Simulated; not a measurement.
Theory: DFT PBE, scalar-relativistic, plane waves, PAW. Settings: cutoff 420 eV, Γ-centred meshes spaced at most about 0.3 Å⁻¹, and about 0.25 Å⁻¹ or finer for metals (2π included), Gaussian smearing. Spin is collinear.

All energies are static (0 K, no zero-point motion).

Question: Order these relaxed structures of SrAlO4 by energy, lowest first, with the energy over the lowest of them.
A.
(parallel moments up to 0.4 μB)
```cif
data_structure
_symmetry_space_group_name_H-M 'P4/mmm'
_symmetry_Int_Tables_number 123
_cell_length_a 3.5910
_cell_length_b 3.5910
_cell_length_c 5.9099
_cell_angle_alpha 90.000
_cell_angle_beta 90.000
_cell_angle_gamma 90.000
_cell_volume 76.21
loop_
_atom_site_label
_atom_site_type_symbol
_atom_site_symmetry_multiplicity
_atom_site_Wyckoff_symbol
_atom_site_fract_x
_atom_site_fract_y
_atom_site_fract_z
_atom_site_occupancy
Sr1 Sr 1 d 0.50000 0.50000 0.50000 1
Al1 Al 1 a 0.00000 0.00000 0.00000 1
O1 O 2 g 0.00000 0.00000 0.62604 1
O2 O 2 f 0.50000 0.00000 0.00000 1
```

B.
(parallel moments up to 0.4 μB)
```cif
data_structure
_symmetry_space_group_name_H-M 'P2/c'
_symmetry_Int_Tables_number 13
_cell_length_a 4.6392
_cell_length_b 6.1670
_cell_length_c 6.0102
_cell_angle_alpha 90.000
_cell_angle_beta 92.042
_cell_angle_gamma 90.000
_cell_volume 171.84
loop_
_atom_site_label
_atom_site_type_symbol
_atom_site_symmetry_multiplicity
_atom_site_Wyckoff_symbol
_atom_site_fract_x
_atom_site_fract_y
_atom_site_fract_z
_atom_site_occupancy
Sr1 Sr 2 f 0.50000 0.27192 0.75000 1
Al1 Al 2 e 0.00000 0.23717 0.25000 1
O1 O 4 g 0.86354 0.05858 0.46366 1
O2 O 4 g 0.71035 0.38316 0.13353 1
```

Answer: B (0 meV/atom), A (106 meV/atom). Forms: B P2/c; A P4/mmm. Counting O atoms around Al and Sr (those within 1.25 times the shortest such distance or 1.15 times the sum of covalent radii, 1.27 where that leaves under three; a plus sign parts nearer from farther groups): B has Sr 8, Al 4; A has Sr 8, Al 4+2. B and A both hold O–O pairs. Both come from invented guesses.

The magnetic state reached may not be the lowest. Cells relaxed within their symmetry can be saddle points. Some candidate types were left out of the draw beforehand, so a known form may be missing.
